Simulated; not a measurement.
## A table of calculated ²H parameters

Method: Kohn–Sham DFT, r2SCAN, plane waves and PAW, scalar-relativistic, 500 eV cutoff. Q = 2.858 mb (Pyykkö 2018), I = 1. The cells come from the COD and the Materials Project (computed, not necessarily observed phases), with the atoms relaxed (PBE, cell held). Calculated pressures reach 5 GPa in size and forces 0.5 eV/Å in them. Spin–orbit coupling is left out. At most two sites a crystal are listed; metals, magnetic cells and gradients under 0.03 × 10²¹ V/m² (0.12 where the gap is under 1 eV) that symmetry doesn't force to zero are left out, and those under about 0.1 are uncertain even in sign.

```json
{"crystal": "H4NClO", "space group": "P2_1/c", "first shell of H": "1 N at 1.05 Å; also 1 O at 2.02 Å, 1 Cl at 2.22 Å", "C_Q (MHz)": "0.169", "η": "0.07"}
{"crystal": "H4NClO", "space group": "P2_1/c", "first shell of H": "1 N at 1.04 Å; also 1 O at 2.02 Å, 1 Cl at 2.29 Å", "C_Q (MHz)": "0.178", "η": "0.08"}
{"crystal": "CuHO", "space group": "P1", "first shell of H": "1 O at 0.99 Å; also 1 O at 2.06 Å", "C_Q (MHz)": "0.242", "η": "0.03"}
{"crystal": "CdHC2O3", "space group": "P2_1/c", "first shell of H": "1 O at 0.98 Å; also 1 O at 1.84 Å", "C_Q (MHz)": "0.248", "η": "0.02"}
{"crystal": "CuHO", "space group": "P1", "first shell of H": "1 O at 0.98 Å; also 1 O at 2.32 Å", "C_Q (MHz)": "0.257", "η": "0.02"}
{"crystal": "KMgH3N2", "space group": "Pnma", "first shell of H": "1 N at 1.03 Å", "C_Q (MHz)": "0.259", "η": "0.13"}
{"crystal": "KMgH3N2", "space group": "Pnma", "first shell of H": "1 N at 1.03 Å", "C_Q (MHz)": "0.264", "η": "0.01"}
{"crystal": "MgH2", "space group": "P4_2/mnm", "first shell of H": "3 Mg at 1.93–1.94 Å", "C_Q (MHz)": "-0.038", "η": "0.60"}
{"crystal": "LiH", "space group": "Fm-3m", "first shell of H": "6 Li at 2.04 Å", "C_Q (MHz)": "0", "η": "–"}
```

The crystals are a selection from a larger pool of database entries, not a random sample of it.

Run times: 6 timed runs behind this (inputs of 2 to 28 atoms) took 5 s to 5.4 min of wall time each (median 2.4 min), on 1 to 2 threads of various Arm Neoverse and Intel Xeon processors. Launch command of the longest: `dft run input.yaml --threads 2 --pin off --max-ram 5120MiB --backend cpu --events-out ev --progress --plain --runs-dir out`. The hosts were shared, so the times are rough. The program was a development build.
